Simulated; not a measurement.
## Structures of SiBr: which is lowest?

Plane-wave DFT with scalar-relativistic PAW potentials, cutoff 420 eV, Γ-centred meshes chosen by cell and gap, Gaussian smearing with energies taken to zero width. Every cell was relaxed (cell and atoms) in a run of its own, within the symmetry of its start. Functional: PBE.

Relaxed structures (starts from databases or built by putting these elements on another compound's sites):
A. P6_3/mmc, 4 atoms in the computed cell, a = 4.813 Å, c = 5.105 Å; sites (symmetry × multiplicity) Si -3m. × 2, Br -6m2 × 2; start: built
B. Immm, 4 atoms in the computed cell, a = 3.501 Å, b = 6.503 Å, c = 8.625 Å; sites (symmetry × multiplicity) Si m2m × 4, Br mm2 × 4; start: built
C. Pm-3m, 2 atoms in the computed cell, a = 3.522 Å; sites (symmetry × multiplicity) Si m-3m × 1, Br m-3m × 1; start: built

Task: Rank them by energy. Could pressure change the order?

Result:
```csv
structure,group,E − E(lowest) (meV/atom),V (Å³/atom),gap on mesh (eV)
A,P6_3/mmc,0.0,25.60,0.00
B,Immm,31,24.54,0.00
C,Pm-3m,268,21.84,0.00
```

A is lowest, 31 meV/atom under B. B is denser by 1.05 Å³/atom, so pressure favours it: ΔE/ΔV, with ΔE in eV and 1 eV/Å³ = 160.2 GPa, gives about 4.7 GPa for equal enthalpy if both cells were rigid, a rough figure since the two compress differently. Other structures may lie lower than all of these, and vibrations aren't counted.

Spin polarisation was left out, and a magnetic state may lie lower.

Run times: 3 timed runs behind this (PBE cell relaxation; inputs of 2 to 4 atoms) took 13 s to 5.1 min of wall time each, on one thread of AMD EPYC 7B13 (Zen 3). Launch command: `dft run input.yaml --threads 1 --pin off --max-ram 2560MiB --backend cpu --events-out ev --progress --plain --runs-dir out`. The hosts were shared, so the times are rough. The program was a development build.
